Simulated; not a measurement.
## Ca started on a Mg site and a Mg vacancy, 7.30 Å apart on the ideal sites in rocksalt MgO, 63 atoms, charge 0

The calculation used DFT, PBEsol, PAW, plane waves.

Command:

```sh
dft run in.yaml --threads 8 --pin off --max-ram 118750MiB --runs-dir r --events-out ev --progress --plain --backend cuda --devices 0, --max-vram 170GiB
```

The input less its lattice and atoms (starting moments on atoms near the defect: 2 μB in all):

```yaml
crystal:
  symmetry: { detect: false }
kpoints:
  mp_grid: { grid: [1, 1, 1], shift: [0.25, 0.25, 0.25] }
hamiltonian:
  xc: pbesol
magnetization:
  spin_polarized: true
scf:
  occupations: { method: fermi_dirac, width: 0.01 }
relax:
  f_tol: 0.03
  max_steps: 80
  escape_saddle: false
  adjacent_minimum: "off"
output:
  forces: true
  eigenvalues: true
  populations: true
```

Start:

```
O Mg Ca
1.0
     8.42881    0.00000    0.00000
     0.00000    8.42881    0.00000
     0.00000    0.00000    8.42881
O Mg Ca
32 30 1
Direct
  0.24709 0.00188 0.99567
  0.24469 0.00065 0.50131
  0.25031 0.50192 0.99954
  0.24938 0.50085 0.50166
  0.75051 0.00401 0.00050
  0.74937 0.99932 0.49733
  0.74824 0.49503 0.00143
  0.74784 0.49486 0.49656
  0.99891 0.24780 0.99873
  0.99786 0.24478 0.50023
  0.99704 0.74916 0.99974
  0.00186 0.74821 0.49879
  0.49716 0.25187 0.00059
  0.50162 0.24805 0.50889
  0.50290 0.74541 0.99986
  0.49903 0.75407 0.50236
  0.00060 0.99659 0.25202
  0.99963 0.99744 0.74682
  0.00058 0.50088 0.24976
  0.00174 0.50037 0.74930
  0.49884 0.00099 0.24859
  0.50046 0.99983 0.74814
  0.49979 0.50117 0.24544
  0.49942 0.49843 0.74920
  0.24863 0.25070 0.25042
  0.24887 0.24859 0.74700
  0.25135 0.74754 0.24733
  0.24500 0.75254 0.75114
  0.75111 0.24987 0.24642
  0.75206 0.24721 0.75299
  0.74934 0.75536 0.25216
  0.74852 0.74616 0.74964
  0.00405 0.99892 0.50091
  0.00181 0.50021 0.00231
  0.00246 0.50221 0.49695
  0.49517 0.00006 0.00122
  0.50029 0.99611 0.49993
  0.50400 0.49558 0.00369
  0.24687 0.24714 0.00052
  0.24729 0.24836 0.50081
  0.25180 0.74966 0.00040
  0.25271 0.75221 0.49899
  0.75209 0.24627 0.00110
  0.75189 0.24685 0.49849
  0.74923 0.75006 0.00029
  0.75149 0.74953 0.49341
  0.24506 0.00046 0.24837
  0.25164 0.00176 0.75103
  0.25268 0.49724 0.25159
  0.24967 0.50393 0.75142
  0.75078 0.00349 0.24822
  0.75103 0.00474 0.74497
  0.75240 0.49902 0.25093
  0.74682 0.50115 0.74942
  0.00142 0.25046 0.24710
  0.99914 0.25000 0.74605
  0.00426 0.75243 0.25185
  0.99601 0.75133 0.74746
  0.50330 0.24662 0.25293
  0.50075 0.25439 0.74679
  0.49954 0.74828 0.24910
  0.50206 0.75276 0.74805
  0.50003 0.49566 0.50032
```

Steps:

```
 step  energy less the first (eV)  largest force component (eV/Å)
start                       0.000                           2.361
    1                      -1.148                           0.806
    2                      -1.643                           0.112
    3                      -1.647                           0.039
    4                      -1.648                           0.009
```

A structure on the way, about -1.15 eV from the start:

```
O Mg Ca
1.0
     8.42881    0.00000    0.00000
     0.00000    8.42881    0.00000
     0.00000    0.00000    8.42881
O Mg Ca
32 30 1
Direct
  0.25666 0.00104 0.99789
  0.24622 0.99975 0.50083
  0.24862 0.50120 0.99855
  0.24228 0.49999 0.49964
  0.74461 0.00278 0.00113
  0.74974 0.00075 0.49919
  0.74858 0.49667 0.00090
  0.75642 0.49734 0.49687
  0.00059 0.25565 0.00071
  0.99875 0.24699 0.50158
  0.99695 0.74325 0.99987
  0.99994 0.74928 0.49850
  0.49873 0.25126 0.99877
  0.50165 0.24188 0.50451
  0.50187 0.74816 0.99943
  0.49783 0.75944 0.50125
  0.00164 0.99767 0.25755
  0.99834 0.99797 0.74191
  0.99937 0.50028 0.24966
  0.00116 0.49989 0.74958
  0.49977 0.00133 0.24877
  0.49960 0.99812 0.74929
  0.49880 0.50106 0.24037
  0.50018 0.49725 0.75594
  0.24874 0.25164 0.25106
  0.24896 0.24779 0.74763
  0.25033 0.74925 0.24822
  0.24850 0.74992 0.75034
  0.74988 0.24821 0.24788
  0.75110 0.24823 0.75142
  0.74805 0.75145 0.25210
  0.75006 0.74674 0.74925
  0.00346 0.00006 0.50060
  0.00064 0.50045 0.00131
  0.00148 0.50261 0.49802
  0.49824 0.00082 0.00082
  0.50060 0.99765 0.50036
  0.50254 0.49693 0.00179
  0.24718 0.24582 0.00006
  0.24737 0.24739 0.50141
  0.24910 0.75088 0.99980
  0.25037 0.75158 0.49955
  0.75450 0.24570 0.00031
  0.75299 0.24807 0.49901
  0.75060 0.75206 0.00009
  0.75065 0.75173 0.49483
  0.24515 0.00133 0.24702
  0.24875 0.99989 0.75326
  0.25062 0.49888 0.24904
  0.24904 0.50161 0.75090
  0.75359 0.00033 0.24780
  0.75145 0.00390 0.74898
  0.75166 0.49761 0.24956
  0.74899 0.50104 0.75041
  0.00065 0.24823 0.24737
  0.99923 0.24854 0.75019
  0.00214 0.75383 0.24913
  0.99865 0.75250 0.74990
  0.50191 0.24687 0.24913
  0.50008 0.25107 0.74644
  0.49880 0.74944 0.24790
  0.50306 0.75153 0.74884
  0.50009 0.49784 0.49976
```

End:

```xyz
63
Lattice="8.4288 0.0000 0.0000 0.0000 8.4288 0.0000 0.0000 0.0000 8.4288" Properties=species:S:1:pos:R:3 pbc="T T T"
O     2.2087    8.4272    8.4267
O     2.0996    8.4270    4.2140
O     2.0996    4.2143    8.4264
O     2.0074    4.2131    4.2125
O     6.2200    8.4244    8.4241
O     6.3287    8.4248    4.2085
O     6.3286    4.2089    8.4243
O     6.4206    4.2098    4.2094
O     0.0011    2.2059    8.4266
O     0.0008    2.0970    4.2138
O     8.4271    6.2174    8.4241
O     8.4273    6.3262    4.2086
O     4.2170    2.0969    8.4263
O     4.2156    2.0050    4.2124
O     4.2116    6.3260    8.4243
O     4.2125    6.4181    4.2094
O     0.0009    8.4272    2.2054
O     8.4272    8.4248    6.2170
O     0.0007    4.2142    2.0965
O     8.4274    4.2089    6.3255
O     4.2169    8.4268    2.0964
O     4.2116    8.4248    6.3256
O     4.2155    4.2130    2.0043
O     4.2125    4.2100    6.4176
O     2.1063    2.1036    2.1031
O     2.1049    2.1023    6.3238
O     2.1047    6.3245    2.1016
O     2.1014    6.3209    6.3204
O     6.3268    2.1022    2.1016
O     6.3234    2.0988    6.3204
O     6.3234    6.3206    2.0984
O     6.3219    6.3194    6.3187
Mg    8.4285    8.4258    4.2109
Mg    8.4284    4.2114    8.4252
Mg    8.4285    4.2117    4.2111
Mg    4.2139    8.4260    8.4251
Mg    4.2140    8.4259    4.2108
Mg    4.2143    4.2114    8.4253
Mg    2.0590    2.0565    8.4244
Mg    2.0789    2.0764    4.2162
Mg    2.0548    6.3711    8.4253
Mg    2.0778    6.3478    4.2109
Mg    6.3738    2.0520    8.4254
Mg    6.3504    2.0755    4.2109
Mg    6.3683    6.3660    8.4263
Mg    6.3491    6.3466    4.2057
Mg    2.0587    8.4252    2.0555
Mg    2.0549    8.4260    6.3704
Mg    2.0789    4.2168    2.0757
Mg    2.0780    4.2115    6.3474
Mg    6.3736    8.4258    2.0520
Mg    6.3684    8.4265    6.3653
Mg    6.3505    4.2116    2.0746
Mg    6.3490    4.2061    6.3460
Mg    8.4277    2.0564    2.0559
Mg    8.4285    2.0523    6.3703
Mg    8.4282    6.3710    2.0515
Mg    0.0004    6.3662    6.3658
Mg    4.2193    2.0765    2.0757
Mg    4.2142    2.0752    6.3473
Mg    4.2140    6.3479    2.0746
Mg    4.2086    6.3465    6.3460
Ca    4.2140    4.2116    4.2107
```

Self-consistency was reached.

Time: 6.5 s of wall time on one NVIDIA GB200 with 8 processor threads, on a host shared with other runs; peak host memory 1.8 GiB.

(1) How much energy did the relaxation gain, and which atom moved most?

The moment started at 2 μB and ended at 2.0 μB; no other spin state is shown. The one k point has no symmetry partners, which can distort the end along one axis.

Answers

(1) 1.65 eV in 4 steps, from a start with small random displacements; atom 1 (O) moved 0.13 Å, the median atom 0.05 Å (drift of the whole cell removed).
